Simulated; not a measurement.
All numbers below come from DFT PBE, scalar-relativistic, plane waves, PAW. Settings: cutoff 420 eV, Γ-centred meshes spaced at most about 0.3 Å⁻¹, and about 0.25 Å⁻¹ or finer for metals (2π included), Gaussian smearing. Spin is collinear in cells that carry moments; the others ran without spin or lost their moments.

Temperature and zero-point effects are left out.

Question: Order these relaxed structures of Mg3MnP3 by energy, lowest first, with the energy over the lowest of them.
A. (parallel moments up to 3.5 μB) Space group P6/mmm (No. 191), hexagonal, a = 5.754 Å, c = 4.419 Å. Mg is surrounded by 6 P at 2.76–2.88 Å and 4 Mg at 2.88 Å; Mn is surrounded by 2 P at 2.21 Å; P on a site of symmetry -6m2 has 6 Mg at 2.76 Å; P on a site of symmetry 6/mmm has 2 Mn at 2.21 Å and 6 Mg at 2.88 Å.
B. (parallel moments up to 3.7 μB) Space group Pmmm (No. 47), orthorhombic, a = 3.292 Å, b = 4.058 Å, c = 10.700 Å. Mg on a site of symmetry mmm is surrounded by 4 P at 2.61 Å and 2 P at 3.04 Å; around Mg on a site of symmetry mm2 lie 5 P at 2.58–2.65 Å; Mn has 2 P at 2.31 Å; around P on a site of symmetry mmm lie 6 Mg at 2.58–2.61 Å; 1 more site not described.
C. (no moments) Space group Pm-3m (No. 221), cubic, a = 5.065 Å. Around Mg lie 4 P at 2.53 Å; Mn is surrounded by 6 P at 2.53 Å; P is surrounded by 2 Mn at 2.53 Å and 4 Mg at 2.53 Å.

Answer: B (0 meV/atom), A (169 meV/atom), C (233 meV/atom). Counting P atoms around Mg and Mn (those within 1.25 times the shortest such distance or 1.15 times the sum of covalent radii; a plus sign parts nearer from farther groups; a slash parts the counts of unlike sites): B has Mg 5/4+2, Mn 2; A has Mg 6, Mn 2; C has Mg 4, Mn 6. All come from invented guesses. The lowest form computed is the arrangement of C with parallel moments up to 3.6 μB (Pm-3m), 254 meV/atom below it.

The magnetic state reached may not be the lowest. Cells relaxed within their symmetry can be saddle points. Some types were kept out of the candidates beforehand, so the set may lack a known form.
